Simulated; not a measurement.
# Sr: the change of pressure and energy above lowest point with volume per atom

Results calculated with a development build, not measured. Equation of state of a cubic crystal from periodic Kohn-Sham density functional theory without spin; pressure of the converged LAPW basis.

Cell of the first row (space group Fm-3m, No. 225):
```
cell vectors (Å)
   0.0000     2.9341     2.9341
   2.9341     0.0000     2.9341
   2.9341     2.9341     0.0000
atoms (fractions of the cell vectors)
Sr  0.00000  0.00000  0.00000
```

Settings of every row: formula Sr; structure type fcc; functional r2SCAN; spin treatment none; k mesh 10x10x10; occupation method fermi-dirac; occupation width 0.1 eV; datasets all-electron LAPW; dirac inner shells no; nucleus point.

| row | volume per atom (Å³) | pressure (GPa) | energy above lowest point (meV/atom) |
| --- | --- | --- | --- |
| 1 | 50.518 | 1.688 | 30.88 |
| 2 | 52.165 | 1.175 | 16.22 |
| 3 | 53.813 | ? | ? |
| 4 | 55.46 | 0.311 | 1.3 |
| 5 | 57.107 | -0.054 | 0 |

Question: what pressure and energy above lowest point should row 3 give?

Worked fit of pressure. Take u = (V_r/V)^(2/3) − 1 with V_r = 53.812 Å³ an atom, which is twice the finite (Eulerian) strain; such expansions in the strain, on which the Birch-Murnaghan equation of state is built, carry the rest volume and the bulk modulus. The shown rows have u = 0.04301, 0.02094, -0.01991, -0.03885. Least squares give pressure = 0.7185 + 21.14 × u + 32.46 × u² GPa; a straight line predicts inner rows, each left out in turn, worse (root mean square 0.031 against 0.0012 GPa). The rows lie off it by 0.000, 0.000, 0.001, 0.000. The pressure vanishes at u = -0.0360, or V = 56.85 Å³ an atom, and there the bulk modulus at fixed shape and fractions is B = −V dP/dV = (2/3)(1 + u) dP/du = 12.1 GPa. The withheld row has u = -1e-05, so the fit gives 0.7185 + 21.14 × (-1e-05) + 32.46 × (-1e-05)² = 0.718 GPa.

The calculation gave 0.718 GPa. The fit meets it to the printed digit.

Worked fit of energy above lowest point. Take u = (V_r/V)^(2/3) − 1 with V_r = 53.812 Å³ an atom, which is twice the finite (Eulerian) strain; such expansions in the strain, on which the Birch-Murnaghan equation of state is built, carry the rest volume and the bulk modulus. The shown rows have u = 0.04301, 0.02094, -0.01991, -0.03885. Least squares give energy above lowest point = 6.556 + 357.71 × u + 4844.8 × u² meV/atom; a straight line predicts inner rows, each left out in turn, worse (root mean square 4.7 against 0.13 meV/atom). The rows lie off it by -0.02, 0.05, -0.05, 0.03 (root mean square 0.04 meV/atom). Its lowest point lies at u = -0.0369, or V = 56.94 Å³ an atom, and the curvature there gives the bulk modulus at fixed shape and fractions, B = (4/9)(1 + u)² E″(u)/V = 11.2 GPa. The withheld row has u = -1e-05, so the fit gives 6.556 + 357.71 × (-1e-05) + 4844.8 × (-1e-05)² = 6.55 meV/atom.

The calculation gave 6.53 meV/atom. The fit lies 0.02 meV/atom (0.065 % of the column's range) above it; its largest miss of a shown row is 0.05 meV/atom.
